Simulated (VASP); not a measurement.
Crystal: BaCu.

```
Ba Cu
1.0
     0.00000    2.98757    2.98757
     2.98757    0.00000    2.98757
     2.98757    2.98757    0.00000
Ba Cu
1 1
Direct
  0.00000 0.00000 0.00000
  0.50000 0.50000 0.50000
```

The cell was built by a generator and needn't be a form met in nature.

| Property | Result |
| --- | --- |
| Program | VASP 6.6.1 |
| Task | relaxation of cell and atoms |
| Functional | r2SCAN |
| Dispersion | D3(BJ) |
| Potentials or basis | VASP PAW PBE potentials, release 64 (Ba_sv, Cu) |
| Cutoff | 600 eV |
| k mesh | 8 × 8 × 8 |
| Occupations | fermi-dirac, width 0.05 eV |
| Spin | no spin polarisation |

At the start: pressure 10.7 GPa; volume 26.67 Å³/atom.

Task: Where does the relaxation end?

Result: Over 7 steps the energy falls by 230.0 meV/atom and the volume is 35.20 Å³/atom (+32.0 %); space group Fm-3m (No. 225, to 0.05 Å).

The path:
```csv
step,energy change (eV),largest force (eV/Å),pressure (GPa),volume (Å³)
1,0.0000,0.0000,10.66,53.33
2,-0.4546,0.0000,0.64,68.23
3,-0.4599,0.0000,0.11,70.12
4,-0.4600,0.0000,-0.03,70.54
5,-0.4600,0.0000,-0.06,70.47
6,-0.4600,0.0000,0.11,70.27
7,-0.4600,0.0000,0.00,70.40
```

Final structure:
```yaml
crystal:
  lattice:
    - [0.00000, 3.27730, 3.27730]
    - [3.27730, 0.00000, 3.27730]
    - [3.27730, 3.27730, 0.00000]
  atoms:
    - { symbol: Ba, position: [0.00000, 0.00000, 0.00000] }
    - { symbol: Cu, position: [0.50000, 0.50000, 0.50000] }
```

Caveat: the volume moved by over 15 % at a fixed basis, so the end points are rough; the PAW data sets were made with another functional, which shifts forces and pressure a little; pairwise dispersion overbinds metals, which lowers pressure and volume.

The r2SCAN+D3(BJ) cell relaxation behind this (2 atoms in its input) took 13 min on one MPI rank of Intel Xeon Platinum 8375C (Ice Lake). Launch command: `mpirun -np 1 vasp_std > vasp.out`. The host was shared, so the time is rough.
